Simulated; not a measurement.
Structure relaxation of Li3In2

Level of theory: DFT PBE, scalar-relativistic, plane waves, PAW. Cutoff 420 eV, Γ-centred k mesh, Gaussian smearing, no spin polarisation in the final step.

A relaxed cell is given with its space group left out.

```yaml
crystal:
  lattice:
    - [4.69587, 0.00000, 0.00000]
    - [-2.34793, 4.06674, 0.00000]
    - [0.00000, 0.00000, 5.84453]
  atoms:
    - { symbol: Li, position: [0.00000, 0.00000, 0.00000] }
    - { symbol: Li, position: [0.33333, 0.66667, 0.63825] }
    - { symbol: Li, position: [0.66667, 0.33333, 0.36175] }
    - { symbol: In, position: [0.33333, 0.66667, 0.13776] }
    - { symbol: In, position: [0.66667, 0.33333, 0.86224] }
```

The zero of energy is the elements' standard structures at the same level; no fitted shifts are applied.

Q: What space group does it have?

A: P-3m1 (No. 164). Conventional cell: a = 4.696 Å, c = 5.845 Å. Li on Wyckoff site a (1 atom of the primitive cell) has 6 In at 2.83 Å and 6 Li at 3.44 Å; around Li on Wyckoff site d (2 atoms of the primitive cell) lie 5 In at 2.92–3.01 Å, 3 Li at 3.16 Å and 3 Li at 3.44 Å; In is coordinated by 8 Li at 2.83–3.01 Å and 3 In at 3.15 Å.

Q: How far does it lie from the elements in energy?

A: -0.22 eV/atom.

Q: Is it a metal?

A: Yes, bands cross the Fermi level on the 12×12×8 mesh.

The final run used a 12×12×8 mesh on its 5-atom cell and 0.10 eV smearing. For metals, differences of a few meV/atom aren't resolved. The cell came from a trial start, so Li3In2 may not exist in this structure.

Cost: 3 runs of about 1.5 core-minutes in all, on Arm Neoverse V1 (shared hosts).